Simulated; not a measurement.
Input

```yaml
crystal:
  lattice:
    - [2.9038453207, 0.0, 0.0]
    - [0.0, 2.9038453207, 0.0]
    - [0.0, 0.0, 2.9038453207]
  atoms:
    - { symbol: Cr, position: [0.0, 0.0, 0.0], spin: 1.41, spin_axis: [0, 0, 1] }
    - { symbol: Cr, position: [0.5, 0.5, 0.5], spin: -1.41, spin_axis: [0, 0, 1] }
hamiltonian:
  xc: rpbe
  pseudopotentials:
    kind: paw_fr
    paw:
      Cr: "pseudopotentials/Cr.paw"
basis:
  ecutwfc: 420
  fft_grid_basis: typed
kpoints:
  mp_grid: { grid: [11, 11, 11], shift: [0, 0, 0] }
magnetization:
  noncollinear: true
  spin_orbit: true
scf:
  occupations: { method: fermi_dirac, width: 0.05 }
```

Terminal output

```
Engine: dft, x86_64-unknown-linux-gnu
Pseudopotentials: kind: paw_fr
Pseudopotential: Cr, paw_fr, valence charge 14, recommended cutoff 420 eV (normal) 
Functional definition: RPBE
  parameter kappa = 0.804
  parameter beta = 0.06672455060314922
  exchange = rpbe_x(kappa = kappa, mu = beta*pi^2/3)
  correlation = pbe_c(beta = beta)
Crystal: 2 atoms, lattice volume = 24.486 Å³
Basis set: ecut = 420 eV, 461 PW (Γ)
Bands: 36, of which v1, the nominal top of the filled ones, is band 28 counted from 1 (27 counted from 0)
Symmetry: 16 space group operations + 16 with time reversal
Magnetic group: BNS 128.410 (UNI 1070), of the structure as read, at distance tolerance 2.9e-5 Å
k-points: 126 of 1331
Projection manifold: j_resolved (fully-relativistic pseudo-atomic orbitals)
Non-local potential: Cr, projectors of the file, l = 0: 3, l = 1: 4, l = 2: 6, l = 3: 2
PAW form: soft (Blöchl's): semilocal exchange-correlation on the pseudo side does not see the compensation charge
PAW frozen core: Cr, regenerated for the run's functional, and the local potential with it (the file was generated under x = pbe(κ = 0.804, μ = 0.2195149727645171), c = pbe(β = 0.06672455060314922))
PAW one-centre angular grid: Cr, 590 points (default); XC on its mesh's 2623 points in the sphere
Initial density: superposition of atomic densities (chi_scale 0.1, normalization cell)
Starting moments: Σ|m| = 2.82 μB on 2 of 2 sites
Initial wavefunctions: pseudopotential atomic-orbital guess
Functional: x = rpbe, c = pbe(β = 0.06672455060314922)
SCF iter   1: F=—  HF=-6767.777940 eV  |F-HF|=—  |Δ(HF+E_count)|=         —  Δρ=2.37e-1  dr2=1.15e1  dr2_m=7.48e-1  ethr=3.10e-3  |M|=2.88e-16 ∫|m|=1.81e0 μB  |m|>n=0.0e0 m-floor=2.6e-2 τ_xc=0.0e0  β_m=0.30  ⟨swp⟩=6.0  Hψ=20182  notcnv=0
SCF iter   2: F=—  HF=-6765.540436 eV  |F-HF|=—  |Δ(HF+E_count)|=    2.24e0  Δρ=1.25e-1  dr2=3.40e0  dr2_m=2.05e-1  ethr=3.10e-3  |M|=5.00e-16 ∫|m|=2.00e0 μB  |m|>n=0.0e0 m-floor=1.5e-3 τ_xc=1.7e-20  β_m=0.30  ⟨swp⟩=2.1  Hψ=9461  notcnv=0  defer=146
SCF iter   3: F=—  HF=-6764.777547 eV  |F-HF|=—  |Δ(HF+E_count)|=   7.63e-1  Δρ=3.67e-2  dr2=9.54e-2  dr2_m=1.16e-2  ethr=3.10e-3  |M|=2.61e-16 ∫|m|=2.33e0 μB  |m|>n=0.0e0 m-floor=1.5e-3 τ_xc=3.5e-20  β_m=1.00  ⟨swp⟩=2.6  Hψ=8952  notcnv=0  defer=144
SCF iter   4: F=—  HF=-6764.774177 eV  |F-HF|=—  |Δ(HF+E_count)|=   3.37e-3  Δρ=2.23e-2  dr2=9.82e-2  dr2_m=6.89e-4  ethr=3.41e-4  |M|=2.83e-16 ∫|m|=2.38e0 μB  |m|>n=0.0e0 m-floor=1.5e-3 τ_xc=1.1e-19  β_m=1.00  ⟨swp⟩=2.8  Hψ=9938  notcnv=0  defer=28
SCF iter   5: F=—  HF=-6764.749284 eV  |F-HF|=—  |Δ(HF+E_count)|=   2.49e-2  Δρ=1.11e-2  dr2=2.01e-3  dr2_m=6.94e-3  ethr=3.41e-4  |M|=4.78e-16 ∫|m|=2.49e0 μB  |m|>n=0.0e0 m-floor=1.5e-3 τ_xc=1.3e-19  β_m=1.00  ⟨swp⟩=3.2  Hψ=9196  notcnv=0  defer=24
SCF iter   6: F=—  HF=-6764.751409 eV  |F-HF|=—  |Δ(HF+E_count)|=   2.12e-3  Δρ=5.29e-3  dr2=7.80e-4  dr2_m=1.57e-3  ethr=7.18e-6  |M|=8.70e-17 ∫|m|=2.55e0 μB  |m|>n=0.0e0 m-floor=1.5e-3 τ_xc=1.3e-19  β_m=1.00  ⟨swp⟩=2.1  Hψ=7480  notcnv=0  defer=8
SCF iter   7: F=—  HF=-6764.755986 eV  |F-HF|=—  |Δ(HF+E_count)|=   4.58e-3  Δρ=3.55e-3  dr2=7.83e-6  dr2_m=7.08e-4  ethr=2.79e-6  |M|=4.68e-16 ∫|m|=2.59e0 μB  |m|>n=0.0e0 m-floor=1.5e-3 τ_xc=1.3e-19  β_m=0.30  ⟨swp⟩=2.0  Hψ=9064  notcnv=0  defer=8
Mixer restart at iter 7: flushing history
spin-set hold released at iteration 7 (site moments contracting): the magnetisation degrees of freedom join the quasi-Newton model from the next iteration; the mixer history was flushed
SCF iter   8: F=—  HF=-6764.758976 eV  |F-HF|=—  |Δ(HF+E_count)|=   2.99e-3  Δρ=4.81e-3  dr2=3.10e-5  dr2_m=1.30e-3  ethr=2.80e-8  |M|=3.04e-16 ∫|m|=2.61e0 μB  |m|>n=0.0e0 m-floor=1.5e-3 τ_xc=1.3e-19  β_m=0.58  ⟨swp⟩=2.9  Hψ=8611  notcnv=0  defer=4
SCF iter   9: F=—  HF=-6764.763355 eV  |F-HF|=—  |Δ(HF+E_count)|=   4.38e-3  Δρ=5.64e-3  dr2=2.48e-4  dr2_m=1.78e-3  ethr=2.80e-8  |M|=4.13e-16 ∫|m|=2.69e0 μB  |m|>n=0.0e0 m-floor=1.5e-3 τ_xc=1.4e-19  β_m=0.82  ⟨swp⟩=3.0  Hψ=9692  notcnv=0  defer=4
SCF iter  10: F=—  HF=-6764.765463 eV  |F-HF|=—  |Δ(HF+E_count)|=   2.11e-3  Δρ=6.21e-3  dr2=2.08e-3  dr2_m=2.16e-3  ethr=2.80e-8  |M|=4.35e-16 ∫|m|=2.78e0 μB  |m|>n=0.0e0 m-floor=1.5e-3 τ_xc=1.4e-19  β_m=0.35  ⟨swp⟩=3.1  Hψ=10844  notcnv=0  defer=4
SCF iter  11: F=—  HF=-6764.765787 eV  |F-HF|=—  |Δ(HF+E_count)|=   3.24e-4  Δρ=2.42e-3  dr2=9.01e-6  dr2_m=3.30e-4  ethr=2.80e-8  |M|=6.09e-16 ∫|m|=2.85e0 μB  |m|>n=0.0e0 m-floor=1.5e-3 τ_xc=1.6e-19  β_m=0.84  ⟨swp⟩=3.1  Hψ=10835  notcnv=0  defer=4
SCF iter  12: F=—  HF=-6764.766505 eV  |F-HF|=—  |Δ(HF+E_count)|=   7.18e-4  Δρ=2.84e-4  dr2=5.49e-6  dr2_m=4.51e-6  ethr=2.80e-8  |M|=6.09e-16 ∫|m|=2.98e0 μB  |m|>n=0.0e0 m-floor=1.5e-3 τ_xc=1.7e-19  β_m=0.92  ⟨swp⟩=3.5  Hψ=9810  notcnv=0  defer=4
SCF iter  13: F=—  HF=-6764.766513 eV  |F-HF|=—  |Δ(HF+E_count)|=   8.52e-6  Δρ=1.53e-4  dr2=1.86e-7  dr2_m=1.31e-6  ethr=1.96e-8  |M|=2.83e-16 ∫|m|=2.97e0 μB  |m|>n=0.0e0 m-floor=1.5e-3 τ_xc=1.7e-19  β_m=0.96  ⟨swp⟩=2.6  Hψ=8330  notcnv=0  defer=4
SCF iter  14: F=-6764.766515 eV  HF=-6764.766515 eV  |F-HF|=2.73e-9  |Δ(HF+E_count)|=   2.01e-6  Δρ=1.35e-5  dr2=6.47e-9  dr2_m=1.02e-8  ethr=3.57e-10  |M|=2.83e-16 ∫|m|=2.98e0 μB  |m|>n=0.0e0 m-floor=1.5e-3 τ_xc=1.6e-19  ⟨swp⟩=4.8  Hψ=14892  notcnv=0
SCF 1 converged in 14 iterations: F = -6764.766515 eV  dr2 = 6.47e-9
SCF converged after 14 iterations
Stability not checked: this state was not tested for a lower state beside it, because this non-collinear magnet's GGA is evaluated by the locally collinear projection, under which the energy is not smooth in the magnetisation (locally_collinear_gga; see scf.lower_state_search)
Magnetization: |M| = 0.0000 μB,  M = (+0.0000, +0.0000, +0.0000) μB
Absolute magnetization: 2.9774 μB (∫|m|, with the PAW one-centre terms)
  site 0: m = (-0.0000, -0.0000, +1.3881) μB, |m| = 1.3881 μB  (R = 1.04 Å)
  site 1: m = (+0.0000, +0.0000, -1.3881) μB, |m| = 1.3881 μB  (R = 1.04 Å)
Free energy (F): -6764.766515 eV
Harris-Foulkes:  -6764.766515 eV  (|F-HF|=2.73e-9)
Internal energy: -6764.762477 eV  (E = F + TS)
E sigma→0 (E₀):  -6764.764496 eV
Entropy (-TS):   -0.004039 eV (-2.019 meV/atom)
Fermi energy:    18.276235 eV
--- Per-component energies (eV) ---
  E_band       = -318.457546
  E_kinetic    = 684.458225
  E_local      = -2452.947145  (includes V_loc(G=0)·N_el)
  E_nonlocal   = 155.667644
  E_hartree    = 1064.473360
  E_xc         = -279.892149
  E_vxc        = -356.454615  (∫ρ·V_xc dr)
  E_paw        = -2399.346083  (= ΣΔE_a)
  E_vpaw       = -478.134346  (= ΣTr[D̂ρ^β])
  E_aug_tail   = 0.000649  (compensation charges beyond the density's cutoff)
  E_ewald      = -3537.075318
  E_core_change = -0.101660  (= ΣΔE_core)
  E_smearing   = -0.004039  (= −TS)
  E_closure    = 0.000000  (closes the sum)
  Σ components = -6764.766515   (vs F -6764.766515, Δ=0.00e0)
```

The run behind this (2 atoms in its input) took 58 s of wall time on one thread (processor not recorded). The program was a development build.
